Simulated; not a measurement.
The calculation used DFT PBE, scalar-relativistic, plane waves, PAW. Settings: cutoff 420 eV, Γ-centred meshes spaced at most about 0.3 Å⁻¹ (2π included), Gaussian smearing. No spin polarisation.

These are static total energies at zero pressure.

Two relaxed structures of La₂SnO₄:

A.

```yaml
crystal:
  lattice:
    - [1.94300, 1.12179, 9.07307]
    - [-1.94300, 1.12179, 9.07307]
    - [0.00000, -2.24358, 9.07307]
  atoms:
    - { symbol: La, position: [0.22509, 0.22509, 0.22509] }
    - { symbol: La, position: [0.77491, 0.77491, 0.77491] }
    - { symbol: Sn, position: [0.00000, 0.00000, 0.00000] }
    - { symbol: O, position: [0.13385, 0.13385, 0.13385] }
    - { symbol: O, position: [0.86615, 0.86615, 0.86615] }
    - { symbol: O, position: [0.38628, 0.38628, 0.38628] }
    - { symbol: O, position: [0.61372, 0.61372, 0.61372] }
```

B.

```yaml
crystal:
  lattice:
    - [3.95787, 0.00000, 0.00000]
    - [1.97085, 3.44920, 0.00000]
    - [0.02649, 0.23422, 9.43057]
  atoms:
    - { symbol: La, position: [0.89402, 0.77879, 0.66605] }
    - { symbol: La, position: [0.21621, 0.14050, 0.33666] }
    - { symbol: Sn, position: [0.70422, 0.17264, 0.00279] }
    - { symbol: O, position: [0.88480, 0.80108, 0.40594] }
    - { symbol: O, position: [0.22152, 0.12607, 0.59253] }
    - { symbol: O, position: [0.53752, 0.49755, 0.18087] }
    - { symbol: O, position: [0.54171, 0.48338, 0.81517] }
```

**Question.** Which is lower in energy, and by how much?

**Answer.** B is lower, by 79 meV/atom. A has space group R-3m (No. 166), 17.0 Å³/atom and a gap of 1.39 eV on its mesh; B has space group P1 (No. 1), 18.4 Å³/atom and a gap of 0.99 eV. Counting O atoms around La and Sn (those within 1.25 times the shortest such distance or 1.15 times the sum of covalent radii, 1.27 where that leaves under three; a plus sign parts nearer from farther groups; the shortest distance is added where it exceeds 1.18 times the sum of covalent radii; a slash parts the counts of unlike sites), A has La 7, Sn 6 from 2.7 Å and B has La 4+3/7, Sn 2. The lower one is the more open, so pressure narrows the difference. In A, La has 4 O at 2.35–2.48 Å, 3 O at 2.70 Å and 3 Sn at 3.70 Å; Sn is surrounded by 6 O at 2.67 Å, 2 O at 3.64 Å and 6 La at 3.70 Å; O on its first site has 4 La at 2.35–2.48 Å; 1 more site not described. In B, around La on its first site lie 4 O at 2.37–2.45 Å, 2 O at 2.61–2.62 Å, 1 O at 2.84 Å and 1 Sn at 3.49 Å; Sn is surrounded by 2 O at 2.04–2.05 Å, 4 O at 3.46–3.61 Å, 1 La at 3.49 Å and 2 La at 3.72 Å; O on its first site has 4 La at 2.38–2.45 Å; 4 more sites not described. Origin: A, invented; B, invented, then shaken at random and relaxed again. The lowest form computed isn't among them: it has space group I4mm (No. 107), 17.4 Å³/atom and lies 11 meV/atom below the best shown.

Kohn–Sham gaps at this level usually fall short of measured ones. Cells relaxed within their symmetry can be saddle points. Some structure types and database cells were kept out of the candidates from the start, so a known form may be missing.
